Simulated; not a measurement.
All numbers below come from DFT PBE, scalar-relativistic, plane waves, PAW. All cells share a 420 eV cutoff and Γ-centred k meshes spaced at most about 0.3 Å⁻¹ (about 0.25 or finer for metals, 2π included). No spin polarisation in the final relaxations.

Temperature and zero-point effects are left out. All come from trial cells, and lower structures may exist.

Problem. Order these relaxed structures of Nb2SiN2 by energy, lowest first, with the energy over the lowest of them.
A.

```
CELL_PARAMETERS angstrom
4.15064 0.00000 0.00000
0.00000 4.15064 0.00000
0.00000 0.00000 3.52610
ATOMIC_POSITIONS crystal
Nb 0.00000 0.50000 0.00000
Nb 0.50000 0.00000 0.00000
Si 0.00000 0.00000 0.50000
N 0.50000 0.50000 0.30813
N 0.50000 0.50000 0.69187
```

B.

```
CELL_PARAMETERS angstrom
1.78527 1.03073 6.26930
-1.78527 1.03073 6.26930
0.00000 -2.06146 6.26930
ATOMIC_POSITIONS crystal
Nb 0.08417 0.08417 0.08417
Nb 0.91583 0.91583 0.91583
Si 0.50000 0.50000 0.50000
N 0.60431 0.60431 0.60431
N 0.39569 0.39569 0.39569
```

C.

```
CELL_PARAMETERS angstrom
3.47296 0.00000 0.00000
-1.73648 3.00767 0.00000
0.00000 0.00000 6.51899
ATOMIC_POSITIONS crystal
Nb 0.33333 0.66667 0.29650
Nb 0.66667 0.33333 0.70350
Si 0.00000 0.00000 0.00000
N 0.33333 0.66667 0.63081
N 0.66667 0.33333 0.36919
```

D.

```
CELL_PARAMETERS angstrom
3.17319 0.00000 0.00000
-1.58659 2.74806 0.00000
0.00000 0.00000 9.63396
ATOMIC_POSITIONS crystal
Nb 0.33333 0.66667 0.27219
Nb 0.66667 0.33333 0.72781
Si 0.00000 0.00000 0.50000
N 0.33333 0.66667 0.81048
N 0.66667 0.33333 0.18952
```

Solution. C (0 meV/atom), D (82 meV/atom), B (317 meV/atom), A (391 meV/atom). Forms: C P-3m1; D P-3m1; B R-3m; A P4/mmm. A holds N–N pairs (shortest 1.35 Å) (bonds between like non-metal atoms; other contacts aren't counted).

Weakly bound directions are ill-defined at this level, which has no dispersion term (P-3m1 at 16.8 Å³/atom), and this can change margins and order among such cells. A magnetic state wasn't ruled out in cells without spin, among them R-3m. Cells relaxed within their symmetry can be saddle points. Some candidate types were left out of the draw beforehand, so a known form may be missing.

Time and hardware: 4 of the runs behind this (PBE cell relaxation; inputs of 5 atoms) took 26 to 95 s of wall time each, on one thread of Arm Neoverse V2. Launch command: `dft run input.yaml --threads 1 --pin off --max-ram 2560MiB --backend cpu --events-out ev --progress --plain --runs-dir out`. The hosts were shared, and the program was a development build.
